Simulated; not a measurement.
Cu Kα1 powder pattern (kinematic, no thermal factors).
2θ (°) (relative intensity): 22.05 (35), 24.79 (31), 25.33 (100), 33.41 (52), 38.68 (61), 43.99 (39), 44.97 (5), 46.49 (34), 46.81 (20), 50.85 (4), 52.02 (14), 56.07 (4), 59.99 (15), 60.78 (4), 62.28 (17), 65.67 (11), 66.67 (13), 69.46 (12), 70.01 (10), 70.20 (2), 73.70 (17), 75.54 (8), 78.20 (2), 82.45 (8), 82.97 (7), 83.14 (3), 84.41 (2), 87.17 (2), 88.26 (6), 88.49 (7)

The pattern is computed from a structure relaxed with DFT PBE, scalar-relativistic, plane waves, PAW. No spin polarisation. Its elements are La, S.

Task: Give the structure.

Result: La$_{2}$S$_{3}$.
Space group P-3m1 (No. 164). a = 4.652 Å, b = 4.652 Å, c = 7.176 Å, α = 90.00°, β = 90.00°, γ = 120.00°
| atom | site | symmetry | x | y | z |
| --- | --- | --- | --- | --- | --- |
| La | 2d | 3m. | 0.3333 | 0.6667 | 0.2404 |
| S | 2d | 3m. | 0.3333 | 0.6667 | 0.6472 |
| S | 1a | -3m. | 0.0000 | 0.0000 | 0.0000 |

A pattern alone doesn't exclude other cells with like lines; this is the one computed.

It was reached by relaxing an invented guess, and it needn't be the stable form of this composition.

Wall-clock times with 5 atoms in the input, where recorded: PBE cell relaxation, 22 s; PBE single point, 61 s. They ran on one thread of Arm Neoverse V2. Each time covers all that its run computed. The hosts were shared with other jobs. The program was a development build.
